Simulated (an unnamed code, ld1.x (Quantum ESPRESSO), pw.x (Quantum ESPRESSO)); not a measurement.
## Equation-of-state test of one TM potential (W)

- Element: W
- Generator: ld1.x (Quantum ESPRESSO) 7.5
- Type: norm-conserving Troullier–Martins (Kleinman–Bylander form)
- Functional: LDA (PW92)
- Relativity: scalar-relativistic
- Frozen core: [Xe] 4f14
- Valence charge: 6
- Reference configuration: 5d4 6s2 6p0
- Partial waves: 6s (bound): rc 2.45 bohr; 5d (bound): rc 2.40 bohr; 6p (bound, empty): rc 3.80 bohr
- Local potential: the p channel
- Core correction: none

Atomic tests: cutoffs needed: 30 Ry and 35 Ry (the cutoffs (Ry, on a coarse ladder) from which the occupation-weighted sum of valence levels, in a spherical-Bessel basis at the reference potential, stays within 10 and 1 mRy of its value at 400 Ry); ghost test: no extra level below or beside the all-electron valence levels (s, d, p, f tested) (spherical-Bessel basis up to 400 Ry, 20 bohr box); configuration tests: 1 of 9 tests not solved or not reliable.

Crystal test: diamond W in pw.x 7.5, no spin, 8³ k-points, Fermi–Dirac smearing 0.01 Ry, cutoffs 45/180 Ry. The lattice is a test structure that the element need not adopt, and mesh and smearing are coarse.

pw.x input:

```
&control
  calculation='scf', prefix='x', pseudo_dir='./', outdir='./tmp', tstress=.true., disk_io='none'
/
&system
  ibrav=0, nat=2, ntyp=1, ecutwfc=45, ecutrho=180, nbnd=14,
  occupations='smearing', smearing='fd', degauss=0.01
/
&electrons
  conv_thr=1e-09, mixing_beta=0.4, electron_maxstep=70
/
ATOMIC_SPECIES
W 1.0 W.UPF
CELL_PARAMETERS angstrom
  0.00000000 2.85715857 2.85715857
  2.85715857 0.00000000 2.85715857
  2.85715857 2.85715857 0.00000000
ATOMIC_POSITIONS crystal
W 0.0000 0.0000 0.0000
W 0.2500 0.2500 0.2500
K_POINTS automatic
8 8 8 0 0 0
```

```bash
pw.x < W.scf.in > W.scf.out
```

**Question.** How does the run end?

**Answer.** It converges; the pressure is 14.01 GPa against -0.02 GPa from all-electron LAPW. The largest radius (3.80 bohr) exceeds half the bond length (2.34 bohr), so the spheres overlap, which is one possible source of error among others. This is a poor potential for the solid. Atomic configuration tests: 1 of 9 tests not solved or not reliable. The log shows:

```
     charge density cutoff     =     180.0000  Ry
     scf convergence threshold =      1.0E-09
     Exchange-correlation= PW
     number of k points=    29  Fermi-Dirac smearing, width (Ry)=  0.0100
     iteration #  1     ecut=    45.00 Ry     beta= 0.40
     total energy              =     -30.74560214 Ry
     estimated scf accuracy    <       0.07463732 Ry
     iteration #  2     ecut=    45.00 Ry     beta= 0.40
     total energy              =     -30.74850177 Ry
     estimated scf accuracy    <       0.00972458 Ry
     iteration #  3     ecut=    45.00 Ry     beta= 0.40
     total energy              =     -30.74920561 Ry
     estimated scf accuracy    <       0.00108462 Ry
     iteration #  4     ecut=    45.00 Ry     beta= 0.40
     total energy              =     -30.74925025 Ry
     estimated scf accuracy    <       0.00000870 Ry
     iteration #  5     ecut=    45.00 Ry     beta= 0.40
     total energy              =     -30.74925203 Ry
     estimated scf accuracy    <       0.00000211 Ry
     iteration #  6     ecut=    45.00 Ry     beta= 0.40
     total energy              =     -30.74925217 Ry
     estimated scf accuracy    <       0.00000012 Ry
     iteration #  7     ecut=    45.00 Ry     beta= 0.40
     total energy              =     -30.74925219 Ry
     estimated scf accuracy    <          1.7E-09 Ry
     iteration #  8     ecut=    45.00 Ry     beta= 0.40
     the Fermi energy is     8.3780 ev
!    total energy              =     -30.74925219 Ry
     estimated scf accuracy    <          8.0E-10 Ry
     smearing contrib. (-TS)   =      -0.01210844 Ry
     The total energy is F=E-TS. E is the sum of the following terms:
     one-electron contribution =      10.12415111 Ry
     hartree contribution      =       2.94201202 Ry
     xc contribution           =      -7.88631272 Ry
     ewald contribution        =     -35.91699416 Ry
     convergence has been achieved in   8 iterations
          total   stress  (Ry/bohr**3)                   (kbar)     P=      140.08
     Message from routine punch:
     Nothing written, as per user request (disk_io='none')
```

Timing: one of the runs behind this took 1.7 s of wall time on one thread of Arm Neoverse V2. The machine was shared with other jobs, which can slow a run.
